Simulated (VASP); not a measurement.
# NiSe2 in VASP: relaxing the cell with several functionals

Cell and atoms of NiSe2 built on the fluorite prototype are relaxed with PBE, PBEsol and LDA. The results are then set beside those of the unnamed code from the same starts. This is a trial cell built on a prototype, not taken from a measured structure, and it needn't be the compound's ground state.

The runs shown are made with VASP 6.6.1. PAW datasets, plane waves, zero pressure. Simulation only: spin-unpolarised, and no claim that this is the phase found in nature.

## 1. Starting point

Space group Fm-3m (No. 225), cubic; a = 6.093 Å in the conventional setting, 18.85 Å³ an atom. Around Ni lie 8 Se at 2.64 Å; around Se lie 4 Ni at 2.64 Å.

Coordinates:

```xyz
3
Lattice="0.0000 3.0464 3.0464 3.0464 0.0000 3.0464 3.0464 3.0464 0.0000" Properties=species:S:1:pos:R:3 pbc="T T T"
Ni    0.0000    0.0000    0.0000
Se    1.5232    1.5232    1.5232
Se    4.5696    4.5696    4.5696
```

## 2. Relaxation with PBE

The input, INCAR:

```
ENCUT = 600.000000
SIGMA = 0.020000
EDIFF = 1.00e-07
EDIFFG = -5.00e-03
GGA = PE
PREC = Accurate
IBRION = 2
ISIF = 3
ISMEAR = -1
NBANDS = 18
NELM = 120
NSW = 40
LASPH = .TRUE.
LCHARG = .FALSE.
LWAVE = .FALSE.
LREAL = .FALSE.
```

The input, KPOINTS:

```
KPOINTS created by Atomic Simulation Environment
0
Gamma
6 6 6
0 0 0
```

The input, POSCAR:

```
Ni Se
 1.0000000000000000
     0.0000000000000000    3.0464115123000002    3.0464115123000002
     3.0464115123000002    0.0000000000000000    3.0464115123000002
     3.0464115123000002    3.0464115123000002    0.0000000000000000
 Ni  Se
   1   2
Cartesian
  0.0000000000000000  0.0000000000000000  0.0000000000000000
  1.5232057561500001  1.5232057561500001  1.5232057561500001
  4.5696172684500000  4.5696172684500000  4.5696172684500000
```

The run uses the recommended PBE PAW datasets (22 valence electrons a neutral cell).

Launch:

```console
$ mpirun -np 1 vasp_std
```

The first run moved the cell so far that it was started again from its end, on a fresh basis. The second run's POSCAR:

```
Ni Se
 1.0000000000000000
     0.0000000000000000    3.0174392436440809    3.0174392436440809
     3.0174392436440809    0.0000000000000000    3.0174392436440809
     3.0174392436440809    3.0174392436440809    0.0000000000000000
 Ni  Se
   1   2
Cartesian
  0.0000000000000000  0.0000000000000000  0.0000000000000000
  1.5087196218220404  1.5087196218220404  1.5087196218220404
  4.5261588654661216  4.5261588654661216  4.5261588654661216
```

The files below are the second run's.

Printed to the terminal (iteration lines stand in OSZICAR):

```text
POSCAR found type information on POSCAR NiSe
 POSCAR found :  2 types and       3 ions
 LDA part: xc-table for (Slater+PW92), standard interpolation
 POSCAR, INCAR and KPOINTS ok, starting setup
 FFT: planning ... GRIDC
 FFT: planning ... GRID_SOFT
 FFT: planning ... GRID
 WAVECAR not read
 WARNING: random wavefunctions but no delay for mixing, default for NELMDL
 entering main loop
 curvature:   0.00 expect dE= 0.000E+00 dE for cont linesearch  0.000E+00
 search vector abs. value=  0.103E-05
 reached required accuracy - stopping structural energy minimisation
```

OSZICAR:

```text
N       E                     dE             d eps       ncg     rms          rms(c)
DAV:   1     0.137293122948E+03    0.13729E+03   -0.10786E+04   576   0.137E+03
DAV:   2    -0.530880731641E+00   -0.13782E+03   -0.13138E+03   608   0.265E+02
DAV:   3    -0.129995763489E+02   -0.12469E+02   -0.12123E+02   708   0.844E+01
DAV:   4    -0.133136610999E+02   -0.31408E+00   -0.31147E+00   646   0.127E+01
DAV:   5    -0.133182554733E+02   -0.45944E-02   -0.45935E-02   800   0.168E+00    0.134E+01
DAV:   6    -0.197841581046E+02   -0.64659E+01   -0.41685E+01   622   0.114E+02    0.259E+01
DAV:   7    -0.126766648124E+02    0.71075E+01   -0.97308E+00   676   0.752E+01    0.659E+00
DAV:   8    -0.123488544516E+02    0.32781E+00   -0.32967E+00   686   0.266E+01    0.357E+00
DAV:   9    -0.123201517316E+02    0.28703E-01   -0.62219E-01   688   0.102E+01    0.101E+00
DAV:  10    -0.123143339465E+02    0.58178E-02   -0.18385E-02   806   0.174E+00    0.553E-01
DAV:  11    -0.123117399792E+02    0.25940E-02   -0.66635E-03   662   0.106E+00    0.121E-01
DAV:  12    -0.123117479971E+02   -0.80180E-05   -0.27437E-04   666   0.116E-01    0.890E-02
DAV:  13    -0.123116963831E+02    0.51614E-04   -0.17512E-04   650   0.202E-01    0.110E-02
DAV:  14    -0.123116990364E+02   -0.26533E-05   -0.23311E-05   824   0.383E-02    0.159E-02
DAV:  15    -0.123116975181E+02    0.15183E-05   -0.37636E-06   674   0.300E-02    0.473E-03
DAV:  16    -0.123116977285E+02   -0.21036E-06   -0.69279E-07   708   0.959E-03    0.128E-03
DAV:  17    -0.123116977959E+02   -0.67472E-07   -0.55104E-08   340   0.171E-03
   1 F= -.12311698E+02 E0= -.12307884E+02  d E =-.123117E+02
```

From OUTCAR:

```text
k-points           NKPTS =     16   k-points in BZ     NKDIM =     16   number of bands    NBANDS=     18

   NELECT =      22.0000    total number of electrons

   dimension x,y,z NGX =    36 NGY =   36 NGZ =   36
   dimension x,y,z NGXF=    72 NGYF=   72 NGZF=   72

  energy-cutoff  :      600.00
  volume of cell :       54.95
      direct lattice vectors                 reciprocal lattice vectors
     0.000000000  3.017439244  3.017439244    -0.165703419  0.165703419  0.165703419
     3.017439244  0.000000000  3.017439244     0.165703419 -0.165703419  0.165703419
     3.017439244  3.017439244  0.000000000     0.165703419  0.165703419 -0.165703419

 k-points in reciprocal lattice and weights: KPOINTS created by Atomic Simulation Env
   0.00000000  0.00000000  0.00000000       0.005
   0.16666667  0.00000000  0.00000000       0.037
   0.33333333  0.00000000  0.00000000       0.037
   0.50000000  0.00000000  0.00000000       0.019
   0.16666667  0.16666667  0.00000000       0.028
   0.33333333  0.16666667  0.00000000       0.111
   0.50000000  0.16666667  0.00000000       0.111
  -0.33333333  0.16666667  0.00000000       0.111
[... 8 more k-points ...]

 E-fermi :   6.2167

 k-point     1 :       0.0000    0.0000    0.0000
  band No.  band energies     occupation
      1      -9.7520      2.00000
      2      -5.0671      2.00000
      3       1.1101      2.00000
      4       1.1101      2.00000
      5       1.1101      2.00000
      6       4.1888      2.00000
      7       4.1888      2.00000
      8       5.7475      2.00000
      9       5.7475      2.00000
     10       5.7475      2.00000
     11       6.0166      1.99991
     12       6.0166      1.99991
     13       6.0166      1.99991
     14       9.7740      0.00000
     15       9.7740      0.00000
     16       9.7740      0.00000
     17      10.0384      0.00000
     18      13.3791      0.00000

 k-point     2 :       0.1667    0.0000    0.0000
  band No.  band energies     occupation
      1      -9.5053      2.00000
      2      -5.5187      2.00000
      3       1.2399      2.00000
      4       1.2399      2.00000
      5       1.5376      2.00000
      6       3.9569      2.00000
      7       3.9569      2.00000
      8       4.2916      2.00000
      9       5.1621      2.00000
     10       5.1621      2.00000
     11       5.9217      2.00000
     12       6.1709      1.81617
     13       6.1709      1.81616
     14      10.0329      0.00000
     15      10.4712      0.00000
     16      10.4712      0.00000
     17      11.7034      0.00000
     18      14.3144      0.00000

 k-point     3 :       0.3333    0.0000    0.0000
  band No.  band energies     occupation
      1      -8.8016      2.00000
      2      -6.5584      2.00000
      3       1.6053      2.00000
      4       1.6053      2.00000
      5       2.1332      2.00000
      6       3.0863      2.00000
      7       3.3614      2.00000
      8       3.3614      2.00000
      9       4.4977      2.00000
     10       4.4977      2.00000
     11       5.2011      2.00000
     12       6.1952      1.49227
     13       6.1952      1.49225
     14      11.0000      0.00000
     15      12.2146      0.00000
     16      12.2146      0.00000
     17      14.1422      0.00000
     18      16.5629      0.00000

[... the tables of k-points 4 to 16 left out ...]

  Total        0.0046239      0.0046239      0.0046239     -0.0000000      0.0000000      0.0000000
  in kB        0.1348259      0.1348259      0.1348259     -0.0000000      0.0000000      0.0000000
  external PRESSURE =       0.1348259 kB  Pullay stress =       0.0000000 kB

 POSITION                                       TOTAL-FORCE (eV/Angst)
 -----------------------------------------------------------------------------------
      0.00000      0.00000      0.00000         0.000000      0.000000      0.000000
      1.50872      1.50872      1.50872         0.000000      0.000000      0.000000
      4.52616      4.52616      4.52616        -0.000000     -0.000000     -0.000000
 -----------------------------------------------------------------------------------
    total drift:                               -0.000000      0.000000      0.000000

  FREE ENERGIE OF THE ION-ELECTRON SYSTEM (eV)
  ---------------------------------------------------
  free  energy   TOTEN  =       -12.3116977959 eV

  energy  without entropy=      -12.3040711898  energy(sigma->0) =      -12.30788449
```

CONTCAR

```
Ni Se
   1.00000000000000
     0.0000000000000000    3.0174392436440809    3.0174392436440809
     3.0174392436440809    0.0000000000000000    3.0174392436440809
     3.0174392436440809    3.0174392436440809    0.0000000000000000
  Ni              Se
     1     2
Direct
     0.0000000000000000    0.0000000000000000    0.0000000000000000
     0.2500000000000000    0.2500000000000000    0.2500000000000000
     0.7500000000000000    0.7500000000000000    0.7500000000000000

  0.00000000E+00  0.00000000E+00  0.00000000E+00
  0.00000000E+00  0.00000000E+00  0.00000000E+00
  0.00000000E+00  0.00000000E+00  0.00000000E+00
```

Hardware: 1 MPI rank of Intel Xeon Platinum 8488C, shared host.

|  | before | after | change |
| --- | --- | --- | --- |
| a (Å) | 6.093 | 6.035 | -0.95 % |
| volume (Å³/atom) | 18.848 | 18.316 | -2.83 % |
| shortest distance (Å) | 2.638 | 2.613 | -0.95 % |
| space group | Fm-3m | Fm-3m | same |

## 3. Relaxation with PBEsol

This run has another start. The cell comes from an earlier relaxation with PBE in another program.

INCAR, as its differences from that of step 2:

```diff
@@ -4,3 +4,3 @@
 EDIFFG = -5.00e-03
-GGA = PE
+GGA = PS
 PREC = Accurate
```

KPOINTS is that of step 2.

The input, POSCAR:

```
Ni Se
 1.0000000000000000
     0.0000000000000000    3.0173250655852599    3.0173250655852599
     3.0173250655852599    0.0000000000000000    3.0173250655852599
     3.0173250655852599    3.0173250655852599    0.0000000000000000
 Ni  Se
   1   2
Cartesian
 -0.0000000000000000  0.0000000000000000 -0.0000000000000000
  1.5086625327926300  1.5086625327926300  1.5086625327926300
  4.5259875983778910  4.5259875983778910  4.5259875983778910
```

Launch:

```console
$ mpirun -np 1 vasp_std
```

The first run moved the cell so far that it was started again from its end, on a fresh basis. The second run's POSCAR:

```
Ni Se
 1.0000000000000000
     0.0000000000000000    2.9686751910600186    2.9686751910600186
     2.9686751910600186    0.0000000000000000    2.9686751910600186
     2.9686751910600186    2.9686751910600186    0.0000000000000000
 Ni  Se
   1   2
Cartesian
  0.0000000000000000  0.0000000000000000  0.0000000000000000
  1.4843375955300093  1.4843375955300093  1.4843375955300093
  4.4530127865900280  4.4530127865900280  4.4530127865900280
```

The files below are the second run's.

Standard output, without the iteration lines:

```text
POSCAR found type information on POSCAR NiSe
 POSCAR found :  2 types and       3 ions
 -----------------------------------------------------------------------------
|                                                                             |
|                                                                             |
|     You enforced a specific xc type in the INCAR file but a different       |
|     I HOPE YOU KNOW WHAT YOU ARE DOING!                                     |
|                                                                             |
 -----------------------------------------------------------------------------

 LDA part: xc-table for (Slater+PW92), standard interpolation
 POSCAR, INCAR and KPOINTS ok, starting setup
 FFT: planning ... GRIDC
 FFT: planning ... GRID_SOFT
 FFT: planning ... GRID
 WAVECAR not read
 WARNING: random wavefunctions but no delay for mixing, default for NELMDL
 entering main loop
 curvature:   0.00 expect dE= 0.000E+00 dE for cont linesearch  0.000E+00
 search vector abs. value=  0.432E-06
 reached required accuracy - stopping structural energy minimisation
```

OSZICAR:

```text
N       E                     dE             d eps       ncg     rms          rms(c)
DAV:   1     0.136085245591E+03    0.13609E+03   -0.10536E+04   576   0.138E+03
DAV:   2    -0.243908677707E+01   -0.13852E+03   -0.13149E+03   602   0.272E+02
DAV:   3    -0.146546637841E+02   -0.12216E+02   -0.11873E+02   738   0.846E+01
DAV:   4    -0.149773375450E+02   -0.32267E+00   -0.32026E+00   662   0.123E+01
DAV:   5    -0.149823952809E+02   -0.50577E-02   -0.50562E-02   746   0.174E+00    0.145E+01
DAV:   6    -0.212601707906E+02   -0.62778E+01   -0.44421E+01   624   0.118E+02    0.260E+01
DAV:   7    -0.141650519969E+02    0.70951E+01   -0.10217E+01   702   0.804E+01    0.634E+00
DAV:   8    -0.138833095852E+02    0.28174E+00   -0.32807E+00   682   0.268E+01    0.384E+00
DAV:   9    -0.138433933791E+02    0.39916E-01   -0.67305E-01   702   0.109E+01    0.102E+00
DAV:  10    -0.138380637855E+02    0.53296E-02   -0.17320E-02   792   0.165E+00    0.630E-01
DAV:  11    -0.138346646623E+02    0.33991E-02   -0.87301E-03   644   0.132E+00    0.131E-01
DAV:  12    -0.138346728686E+02   -0.82064E-05   -0.38201E-04   626   0.147E-01    0.935E-02
DAV:  13    -0.138346158834E+02    0.56985E-04   -0.12725E-04   730   0.173E-01    0.230E-02
DAV:  14    -0.138346142045E+02    0.16789E-05   -0.35723E-05   862   0.721E-02    0.111E-02
DAV:  15    -0.138346134387E+02    0.76578E-06   -0.32354E-06   768   0.232E-02    0.465E-03
DAV:  16    -0.138346135061E+02   -0.67464E-07   -0.54678E-07   562   0.102E-02
   1 F= -.13834614E+02 E0= -.13831041E+02  d E =-.138346E+02
```

OUTCAR, selected sections:

```text
k-points           NKPTS =     16   k-points in BZ     NKDIM =     16   number of bands    NBANDS=     18

   NELECT =      22.0000    total number of electrons

   dimension x,y,z NGX =    36 NGY =   36 NGZ =   36
   dimension x,y,z NGXF=    72 NGYF=   72 NGZF=   72

  energy-cutoff  :      600.00
  volume of cell :       52.33
      direct lattice vectors                 reciprocal lattice vectors
     0.000000000  2.968675191  2.968675191    -0.168425297  0.168425297  0.168425297
     2.968675191  0.000000000  2.968675191     0.168425297 -0.168425297  0.168425297
     2.968675191  2.968675191  0.000000000     0.168425297  0.168425297 -0.168425297

 k-points in reciprocal lattice and weights: KPOINTS created by Atomic Simulation Env
   0.00000000  0.00000000  0.00000000       0.005
   0.16666667  0.00000000  0.00000000       0.037
   0.33333333  0.00000000  0.00000000       0.037
   0.50000000  0.00000000  0.00000000       0.019
   0.16666667  0.16666667  0.00000000       0.028
   0.33333333  0.16666667  0.00000000       0.111
   0.50000000  0.16666667  0.00000000       0.111
  -0.33333333  0.16666667  0.00000000       0.111
[... 8 more k-points ...]

 E-fermi :   6.7122

 k-point     1 :       0.0000    0.0000    0.0000
  band No.  band energies     occupation
      1      -9.6952      2.00000
      2      -4.5112      2.00000
      3       1.2759      2.00000
      4       1.2759      2.00000
      5       1.2759      2.00000
      6       4.5043      2.00000
      7       4.5043      2.00000
      8       6.2278      2.00000
      9       6.2278      2.00000
     10       6.2278      2.00000
     11       6.4949      1.99996
     12       6.4949      1.99996
     13       6.4949      1.99996
     14      10.0429      0.00000
     15      10.0429      0.00000
     16      10.0429      0.00000
     17      10.8336      0.00000
     18      13.8111      0.00000

 k-point     2 :       0.1667    0.0000    0.0000
  band No.  band energies     occupation
      1      -9.4301      2.00000
      2      -5.0395      2.00000
      3       1.4112      2.00000
      4       1.4112      2.00000
      5       1.7745      2.00000
      6       4.2559      2.00000
      7       4.2559      2.00000
      8       4.6799      2.00000
      9       5.5818      2.00000
     10       5.5818      2.00000
     11       6.3922      2.00000
     12       6.6625      1.84594
     13       6.6625      1.84594
     14      10.4314      0.00000
     15      10.7885      0.00000
     16      10.7885      0.00000
     17      12.4599      0.00000
     18      14.8042      0.00000

 k-point     3 :       0.3333    0.0000    0.0000
  band No.  band energies     occupation
      1      -8.6713      2.00000
      2      -6.2147      2.00000
      3       1.7896      2.00000
      4       1.7896      2.00000
      5       2.4558      2.00000
      6       3.4198      2.00000
      7       3.6401      2.00000
      8       3.6401      2.00000
      9       4.8492      2.00000
     10       4.8492      2.00000
     11       5.6309      2.00000
     12       6.6836      1.61253
     13       6.6836      1.61252
     14      11.4985      0.00000
     15      12.6274      0.00000
     16      12.6274      0.00000
     17      14.8638      0.00000
     18      17.1936      0.00000

[... the tables of k-points 4 to 16 left out ...]

  Total       -0.0029934     -0.0029934     -0.0029934     -0.0000000      0.0000000      0.0000000
  in kB       -0.0916558     -0.0916558     -0.0916558     -0.0000000      0.0000000      0.0000000
  external PRESSURE =      -0.0916558 kB  Pullay stress =       0.0000000 kB

 POSITION                                       TOTAL-FORCE (eV/Angst)
 -----------------------------------------------------------------------------------
      0.00000      0.00000      0.00000         0.000000     -0.000000      0.000000
      1.48434      1.48434      1.48434         0.000000      0.000000     -0.000000
      4.45301      4.45301      4.45301        -0.000000     -0.000000     -0.000000
 -----------------------------------------------------------------------------------
    total drift:                               -0.000000      0.000000      0.000000

  FREE ENERGIE OF THE ION-ELECTRON SYSTEM (eV)
  ---------------------------------------------------
  free  energy   TOTEN  =       -13.8346135061 eV

  energy  without entropy=      -13.8274675939  energy(sigma->0) =      -13.83104055
```

CONTCAR

```
Ni Se
   1.00000000000000
     0.0000000000000000    2.9686751910600186    2.9686751910600186
     2.9686751910600186    0.0000000000000000    2.9686751910600186
     2.9686751910600186    2.9686751910600186    0.0000000000000000
  Ni              Se
     1     2
Direct
     0.0000000000000000    0.0000000000000000    0.0000000000000000
     0.2500000000000000    0.2500000000000000    0.2500000000000000
     0.7500000000000000    0.7500000000000000    0.7500000000000000

  0.00000000E+00  0.00000000E+00  0.00000000E+00
  0.00000000E+00  0.00000000E+00  0.00000000E+00
  0.00000000E+00  0.00000000E+00  0.00000000E+00
```

Hardware: 1 MPI rank of Intel Xeon Platinum 8488C, shared host.

|  | before | after | change |
| --- | --- | --- | --- |
| a (Å) | 6.035 | 5.937 | -1.61 % |
| volume (Å³/atom) | 18.314 | 17.442 | -4.76 % |
| shortest distance (Å) | 2.613 | 2.571 | -1.61 % |
| space group | Fm-3m | Fm-3m | same |

[end of part 1 of 2]

Wall-clock times with 3 atoms in the input: LDA relaxation, 27 s; PBEsol relaxation, 31 s; PBE relaxation, 32 s. They ran on one MPI rank of Intel Xeon Platinum 8488C. The times give a sense of scale, and aren't a controlled comparison. The machines were shared with other jobs, which can slow a run.
